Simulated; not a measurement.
**Settings compared: Be$_{2}$B**

The command:

```bash
dft run input.yaml --threads 1 --pin off --max-ram 2560MiB --backend cpu --events-out ev --progress --plain --runs-dir out
```

input.yaml:

```yaml
crystal:
  lattice:
    - [0.0, 2.126055, 2.126055]
    - [2.126055, 0.0, 2.126055]
    - [2.126055, 2.126055, 0.0]
  atoms:
    - { symbol: Be, position: [0.25, 0.25, 0.25] }
    - { symbol: Be, position: [0.75, 0.75, 0.75] }
    - { symbol: B, position: [0.0, 0.0, 0.0] }
  symmetry: { tolerance: 0.0003 }
kpoints:
  mp_grid: { grid: [7, 7, 7], shift: [0, 0, 0] }
magnetization:
  spin_polarized: false
scf:
  occupations: { method: fermi_dirac }
hamiltonian:
  pseudopotentials: { kind: paw }
  xc: pbe
basis:
  ecutwfc: 420
output:
  forces: true
  stress: true
  eigenvalues: true
```

Origin of the cell: a known structure type with other elements, at an estimated volume, so it need not be a known compound.

The smearing width isn't typed, so it takes its default of 0.1 eV.

Output of this run (shortened):

```
Pseudopotentials: kind: paw
Pseudopotential: Be, paw, valence charge 2, recommended cutoff 420 eV (normal), Be.paw
Pseudopotential: B, paw, valence charge 3, recommended cutoff 420 eV (normal), B.paw
Functional definition: PBE
  exchange = pbe_x(kappa = kappa, mu = beta*pi^2/3)
  correlation = pbe_c(beta = beta)
Crystal: 3 atoms, lattice volume = 19.220 Å³
Basis set: ecut = 420 eV, 339 PW (Γ), exchange–correlation on 48×48×48 points (8 copies of the dense FFT grid, shifted against one another)
Bands: 8, of which v1, the nominal top of the filled ones, is band 4 counted from 1 (3 counted from 0)
Symmetry: 48 space group operations
Space group: Fm-3m (ITA 225), of the structure as read, at distance tolerance 8.0e-4 Å
k-points: 20 of 343
[… 4 lines left out …]
Initial density: superposition of atomic densities (neutral atoms: chi_scale 0, normalization atom), corrected by the library's trained network
Functional: x = pbe(κ = 0.804, μ = 0.219515), c = pbe(β = 0.066725)
SCF iter   1: F=—  HF=-340.762662 eV  Δρ=6.01e-3  dr2=8.46e-3
SCF iter   2: F=—  HF=-340.760226 eV  Δρ=1.15e-3  dr2=2.50e-4
SCF iter   3: F=—  HF=-340.760221 eV  Δρ=3.44e-4  dr2=1.47e-5
SCF iter   4: F=—  HF=-340.760200 eV  Δρ=1.50e-5  dr2=2.53e-8
SCF iter   5: F=-340.760200 eV  HF=-340.760200 eV  Δρ=1.67e-6  dr2=2.86e-10
SCF iter   6: F=-340.760200 eV  HF=-340.760200 eV  Δρ=1.32e-7  dr2=1.02e-12
SCF 1 converged in 6 iterations: F = -340.760200 eV  dr2 = 1.02e-12
SCF converged after 6 iterations
Free energy (F): -340.760200 eV
Harris-Foulkes:  -340.760200 eV  (|F-HF|=1.31e-12)
Internal energy: -340.725587 eV  (E = F + TS)
E sigma→0 (E₀):  -340.742893 eV
Entropy (-TS):   -0.034613 eV (-11.538 meV/atom)
Fermi energy:    8.855437 eV
--- Per-component energies (eV) ---
  E_band       = 28.721018
  E_kinetic    = 100.756142
  E_local      = -18.424722  (includes V_loc(G=0)·N_el)
  E_nonlocal   = 23.047865
  E_hartree    = 6.801885
  E_xc         = -74.990515
  E_vxc        = -83.992348  (∫ρ·V_xc dr)
  E_paw        = -198.590796  (= ΣΔE_a)
  E_vpaw       = -6.269683  (= ΣTr[D̂ρ^β])
  E_aug_tail   = -0.000006  (compensation charges beyond the density's cutoff)
  E_ewald      = -179.325439
  E_smearing   = -0.034613  (= −TS)
  Σ components = -340.760200   (vs F -340.760200, Δ=0.00e0)
--- Forces (eV/Å), atoms counted from 1 ---
  atom   1  Be     0.000000     0.000000    -0.000000
  atom   2  Be    -0.000000     0.000000     0.000000
  atom   3  B     -0.000000    -0.000000    -0.000000
  max |Σ_I F_I| component: 4.63e-18 eV/Å
--- Stress (GPa, compression-positive) ---
       45.316915      -0.000000      -0.000000
       -0.000000      45.316915       0.000000
        0.000000       0.000000      45.316915
  P = ⅓ Tr σ = 45.3169 GPa (453.169 kbar)
```

The same input was run again with these changes:

1. `scf.convergence.dr2_threshold` default → 1.0e-09
2. `crystal.symmetry` { tolerance: 0.0003 } → { detect: false }
3. `scf.initial_density.chi_scale` default → 0.0; `kpoints.mp_grid.grid` [7, 7, 7] → [9, 9, 9]
4. `scf.convergence.dr2_threshold` default → 1.0e-16; `scf.max_iter` default → 80

```tsv
run	end	SCF iterations	P (GPa)	max force component (eV/Å)	gap on mesh (eV)	moment (μB)	ΔE(σ→0) (meV/atom)
base	converged	6	45.32	0.000	–	–	0
1	converged	6	45.32	0.000	–	–	0.00
2	converged	6	45.32	0.000	–	–	0.00
3	converged	6	45.34	0.000	–	–	-2.65
4	converged	8	45.32	0.000	–	–	0.00
```

Energies are compared only where functional, datasets, charge and starting cell are the same.

Caveats of the base run: no moments, though an odd count or open d shells may carry them; the given cell is far from equilibrium, with atoms too close or a volume far off; the k mesh is coarse if the cell is a metal.

Cost: 5 timed runs behind this (inputs of 3 atoms) took 0.45 to 3.8 s of wall time each (median 0.5 s), on one thread (processor not recorded). The program was a development build.
